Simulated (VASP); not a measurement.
# Ca: convergence, partial densities around the Fermi level

Ca, Fm-3m (no. 225), 1 atom in the cell. PBEsol, partial densities in energy windows; PAW potentials Ca_sv (PBE set). VASP 6.6.1.

Wanted: states in the windows, as if all were filled within 5 %; shares of the elements in the window within 0.02.

POSCAR:
```
Ca
1.0
    0.0000000000      2.7942000000      2.7942000000
    2.7942000000      0.0000000000      2.7942000000
    2.7942000000      2.7942000000      0.0000000000
Ca
1
Direct
    0.0000000000      0.0000000000      0.0000000000
```

The series start from k mesh: 8 × 8 × 8; Cutoff ENCUT (eV): 500; Smearing SIGMA (eV): 0.05; PREC: Accurate. Each series keeps the choices made before it, and each single choice may use up half of a tolerance. Times cover all steps of a run.

## k mesh

| k mesh | States in the windows, as if all were filled, largest deviation against the largest value | Shares of the elements in the window, largest deviation | Time (s) |
|---|---|---|---|
| 4 × 4 × 4 | 37 % | 0.000 | 10 |
| 6 × 6 × 6 | 16 % | 0.000 | 11 |
| 8 × 8 × 8 | 15 % | 0.000 | 19 |
| 11 × 11 × 11 | 5.7 % | 0.000 | 20 |
| 14 × 14 × 14 | 5.1 % | 0.000 | 30 |
| 18 × 18 × 18 | 1.2 % | 0.000 | 56 |
| 22 × 22 × 22 (reference) | 0 % | 0.000 | 76 |

Chosen: 18 × 18 × 18, the loosest value from which every tighter one stays within half of the tolerance.

## Cutoff ENCUT (eV)

| Cutoff ENCUT (eV) | States in the windows, as if all were filled, largest deviation against the largest value | Shares of the elements in the window, largest deviation | Time (s) |
|---|---|---|---|
| 250 | 0.00054 % | 0.000 | 17 |
| 300 | 0 % | 0.000 | 20 |
| 350 | 0 % | 0.000 | 20 |
| 400 | 0 % | 0.000 | 36 |
| 500 | 0 % | 0.000 | 56 |
| 600 | 0 % | 0.000 | 43 |
| 750 (reference) | 0 % | 0.000 | 66 |

Chosen: 250.

## Smearing SIGMA (eV)

| Smearing SIGMA (eV) | States in the windows, as if all were filled, largest deviation against the largest value | Shares of the elements in the window, largest deviation | Time (s) |
|---|---|---|---|
| 0.3 | 0.00054 % | 0.000 | 19 |
| 0.2 | 0.00054 % | 0.000 | 16 |
| 0.1 | 0 % | 0.000 | 17 |
| 0.05 | 0.00054 % | 0.000 | 17 |
| 0.02 (reference) | 0 % | 0.000 | 17 |

Chosen: 0.3.

These runs use the 18 × 18 × 18 mesh, and narrower widths need denser meshes.

## PREC

| PREC | States in the windows, as if all were filled, largest deviation against the largest value | Shares of the elements in the window, largest deviation | Time (s) |
|---|---|---|---|
| Accurate | 0 % | 0.000 | 19 |
| Normal | 0.00054 % | 0.000 | 9.8 |
| Single | 0 % | 0.000 | 17 |

Chosen: Normal, the fastest of those that stay within half of the tolerance.

## All choices together

| Input | States in the windows, as if all were filled, largest deviation against the largest value | Shares of the elements in the window, largest deviation | Time (s) |
|---|---|---|---|
| program defaults, k points 0.5 per Å apart (naive) | 38 % | 0.000 | 3.8 |
| chosen settings | 1.2 % | 0.000 | 9.8 |
| reference settings throughout | 0 % | 0.000 | 116 |

The tolerance is met.

Values of the reference run: States in the windows, as if all were filled: 0.6311, 0.9239, 1.879, 0.5552 electrons a cell; Shares of the elements in the window: 1, 1, 1, 1.

## The input

INCAR.step1:
```
SYSTEM = Ca
ALGO     = Normal         ! electronic algorithm
EDIFF    = 1E-6           ! SCF threshold, eV
ENCUT    = 250            ! plane-wave cutoff, eV
GGA      = PS             ! functional
ISMEAR   = 0              ! smearing method
KPAR     = 2            
LASPH    = .True.         ! aspherical terms in the spheres
LCHARG   = .False.        ! write CHGCAR
LREAL    = .False.        ! projectors in reciprocal space
LWAVE    = .True.         ! write WAVECAR
NBANDS   = 15             ! bands
NELM     = 120            ! most SCF steps
PREC     = Normal         ! precision mode
SIGMA    = 0.3            ! smearing width, eV
```

INCAR.step2, as INCAR.step1 but for:
```
- KPAR = 2
- LWAVE = .True.
+ EINT = -0.25 0.25
+ ISTART = 1
+ LPARD = .True.
+ LWAVE = .False.
+ NBMOD = -3
```

INCAR.step3, as INCAR.step2 but for:
```
- EINT = -0.25 0.25
+ EINT = -1 0
```

INCAR.step4 to INCAR.step5 change the same tag again: EINT = 0 1, -2 -1.

KPOINTS:
```
Automatic mesh
0
Gamma
  18 18 18
  0 0 0
```

Commands (each step's output is kept before the next begins):
```
cat potpaw_PBE.64/Ca_sv/POTCAR > POTCAR
cp INCAR.step1 INCAR
mpirun -np 2 vasp_std > vasp.out
cp INCAR.step2 INCAR
mpirun -np 1 vasp_std > vasp.out
cp INCAR.step3 INCAR
mpirun -np 1 vasp_std > vasp.out
cp INCAR.step4 INCAR
mpirun -np 1 vasp_std > vasp.out
cp INCAR.step5 INCAR
mpirun -np 1 vasp_std > vasp.out
```

The chosen input took VASP 6.6.1 9.8 s on 2 cores (Intel Xeon Platinum 8259CL @ 2.50GHz (Skylake/Cascade Lake)), a shared host.

## An input that fails: window meant from the Fermi level but read as absolute energies

It runs to its end, but against the unchanged starting input it is off by 60 % in the states in the windows, as if all were filled, 0.000 in the shares of the elements in the window.

Changes against the starting input:
```
(steps 2 and 3 and 4 and 5)
- NBMOD = -3
+ NBMOD = -2
```
